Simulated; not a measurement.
Theory: DFT PBE, scalar-relativistic, plane waves, PAW. Settings: cutoff 420 eV, Γ-centred meshes spaced at most about 0.3 Å⁻¹, and about 0.25 Å⁻¹ or finer for metals (2π included), Gaussian smearing. No spin polarisation.

All energies are static (0 K, no zero-point motion).

Task: Order these relaxed structures of ScAl3 by energy, lowest first, with the energy over the lowest of them.
A. Space group Fm-3m (No. 225), cubic, a = 6.603 Å. Sc has 8 Al at 2.86 Å and 6 Al at 3.30 Å; Al on a site of symmetry -43m has 4 Al at 2.86 Å, 4 Sc at 2.86 Å and 6 Al at 3.30 Å; Al on a site of symmetry m-3m has 8 Al at 2.86 Å and 6 Sc at 3.30 Å.
B. Space group P6_3/mmc (No. 194), hexagonal, a = 5.868 Å, c = 4.686 Å. Around Sc lie 12 Al at 2.94 Å; Al has 6 Al at 2.79–2.84 Å, 4 Sc at 2.94 Å and 2 Al at 3.08 Å.
C. Space group P-3m1 (No. 164), trigonal, a = 4.121 Å, c = 12.016 Å. Sc is surrounded by 4 Al at 2.88–2.89 Å and 3 Sc at 3.19 Å; Al on its first site is surrounded by 8 Al at 2.68–2.77 Å; around Al on its second site lie 4 Al at 2.68–2.70 Å and 3 Sc at 2.88 Å; Al on its third site is surrounded by 7 Al at 2.70–2.77 Å and 1 Sc at 2.89 Å.

Result: B (0 meV/atom), A (307 meV/atom), C (507 meV/atom). Forms: B Ni3Sn (D0_19) type, P6_3/mmc; A BiF3 (D0_3) type, Fm-3m; C P-3m1. Counting all near atoms (those within 1.25 times the shortest distance at each site; a plus sign parts nearer from farther groups; a slash parts the counts of unlike sites): B has Sc 12, Al 12; A has Sc 8+6, Al 8+6; C has Sc 4+3, Al 7/8. All come from invented guesses. The lowest form computed isn't among them: it has the Cu3Au (L1_2) type, space group Pm-3m (No. 221), 17.3 Å³/atom, is reached from a Materials Project cell and lies 50 meV/atom below the best shown.

Cells relaxed within their symmetry can be saddle points. Some types were kept out of the candidates beforehand, so the set may lack a known form.
